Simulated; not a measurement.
An input:

```yaml
crystal:
  lattice:
    - [0.0, 1.7769231177, 1.7769231177]
    - [1.7769231177, 0.0, 1.7769231177]
    - [1.7769231177, 1.7769231177, 0.0]
  atoms:
    - { symbol: C, position: [0.5, 0.5, 0.5] }
    - { symbol: C, position: [0.75, 0.75, 0.75] }
hamiltonian:
  xc: pbesol
  pseudopotentials:
    kind: paw
    paw:
      C: "pseudopotentials/C.paw"
basis:
  ecutwfc: 420
  fft_grid_basis: typed
kpoints:
  mp_grid: { grid: [13, 13, 13], shift: [0, 0, 0] }
magnetization:
  spin_polarized: false
scf:
  occupations: { method: fermi_dirac, width: 0.05 }
  lower_state_search: "off"
output:
  stress: true
```

Terminal output

```
Warning: the record states the generating functional pbe (its physics header spells it `PBE`), which answers neither for hamiltonian.xc's functional nor for the pbesol family's — results may be inconsistent (PPs are generated against a specific XC)
Engine: dft, aarch64-unknown-linux-gnu
Pseudopotentials: kind: paw
Pseudopotential: C, paw, valence charge 4, recommended cutoff 420 eV (normal) 
Functional definition: PBEsol
  exchange = pbesol_x
  correlation = pbesol_c
Crystal: 2 atoms, lattice volume = 11.221 Å³
Basis set: ecut = 420 eV, 229 PW (Γ)
Bands: 8, of which v1, the nominal top of the filled ones, is band 4 counted from 1 (3 counted from 0)
Symmetry: 48 space group operations
Space group: Fd-3m (ITA 227), of the structure as read, at distance tolerance 2.2e-5 Å
k-points: 84 of 2197
Non-local potential: C, projectors of the file, l = 0: 2, l = 1: 2, l = 2: 1
PAW form: soft (Blöchl's): semilocal exchange-correlation on the pseudo side does not see the compensation charge
PAW frozen core: C, regenerated for the run's functional, and the local potential with it (the file was generated under x = pbe(κ = 0.804, μ = 0.2195149727645171), c = pbe(β = 0.06672455060314922))
PAW one-centre angular grid: C, 110 points (default); XC on 64 Gauss nodes
Initial density: superposition of atomic densities (neutral atoms: chi_scale 0, normalization atom), corrected by the library's trained network
Initial wavefunctions: pseudopotential atomic-orbital guess
Functional: x = pbesol(κ = 0.804, μ = 0.12345679012345678), c = pbesol(β = 0.046)
SCF iter   1: F=—  HF=-493.336777 eV  |F-HF|=—  |Δ(HF+E_count)|=         —  Δρ=5.71e-3  dr2=2.95e-3  ethr=1.77e-3  ⟨swp⟩=4.6  Hψ=4319  notcnv=0
SCF iter   2: F=—  HF=-493.336024 eV  |F-HF|=—  |Δ(HF+E_count)|=   7.53e-4  Δρ=2.29e-3  dr2=4.74e-4  ethr=3.68e-5  ⟨swp⟩=1.0  Hψ=1347  notcnv=0
SCF iter   3: F=—  HF=-493.335932 eV  |F-HF|=—  |Δ(HF+E_count)|=   9.23e-5  Δρ=2.09e-4  dr2=2.22e-6  ethr=5.93e-6  ⟨swp⟩=2.0  Hψ=1009  notcnv=0
SCF iter   4: F=—  HF=-493.335933 eV  |F-HF|=—  |Δ(HF+E_count)|=   9.46e-7  Δρ=3.05e-5  dr2=6.27e-8  ethr=2.77e-8  ⟨swp⟩=2.0  Hψ=1008  notcnv=0
iter 5 did not close the SCF: its close was put off for the readings that it lacked (scf_convergence_deferred on its scf_iter line)
SCF iter   5: F=-493.335933 eV  HF=-493.335933 eV  |F-HF|=6.01e-11  |Δ(HF+E_count)|=   2.35e-8  Δρ=3.74e-6  dr2=4.93e-10  ethr=7.83e-10  ⟨swp⟩=2.0  Hψ=1011  notcnv=0
SCF iter   6: F=-493.335933 eV  HF=-493.335933 eV  |F-HF|=5.68e-14  |Δ(HF+E_count)|=  2.25e-11  Δρ=3.66e-8  dr2=3.25e-14  ethr=6.16e-12  ⟨swp⟩=1.0  Hψ=1955  notcnv=0
SCF 1 converged in 6 iterations: F = -493.335933 eV  dr2 = 3.25e-14
SCF converged after 6 iterations
Free energy (F): -493.335933 eV
Harris-Foulkes:  -493.335933 eV  (|F-HF|=5.68e-14)
Internal energy: -493.335933 eV  (E = F + TS)
E sigma→0 (E₀):  -493.335933 eV
Fermi energy:    15.487032 eV
--- Per-component energies (eV) ---
  E_band       = 35.316648
  E_kinetic    = 184.673069
  E_local      = -120.851856  (includes V_loc(G=0)·N_el)
  E_nonlocal   = 53.509515
  E_hartree    = 26.158478
  E_xc         = -96.918333
  E_vxc        = -120.693617  (∫ρ·V_xc dr)
  E_paw        = -190.725217  (= ΣΔE_a)
  E_vpaw       = -13.637438  (= ΣTr[D̂ρ^β])
  E_aug_tail   = 0.000017  (compensation charges beyond the density's cutoff)
  E_ewald      = -349.223807
  E_core_change = 0.042201  (= ΣΔE_core)
  E_smearing   = -0.000000  (= −TS)
  E_closure    = -0.000000  (closes the sum)
  Σ components = -493.335933   (vs F -493.335933, Δ=0.00e0)
--- Stress (GPa, compression-positive) ---
       -0.015600       0.000000      -0.000000
        0.000000      -0.015600      -0.000000
        0.000000      -0.000000      -0.015600
  P = ⅓ Tr σ = -0.0156 GPa (-0.156 kbar)
```

Time and hardware: the PBEsol equation of state behind this (2 atoms in its input) took 1.5 s (wall time) on 2 threads (processor not recorded). The program was a development build.
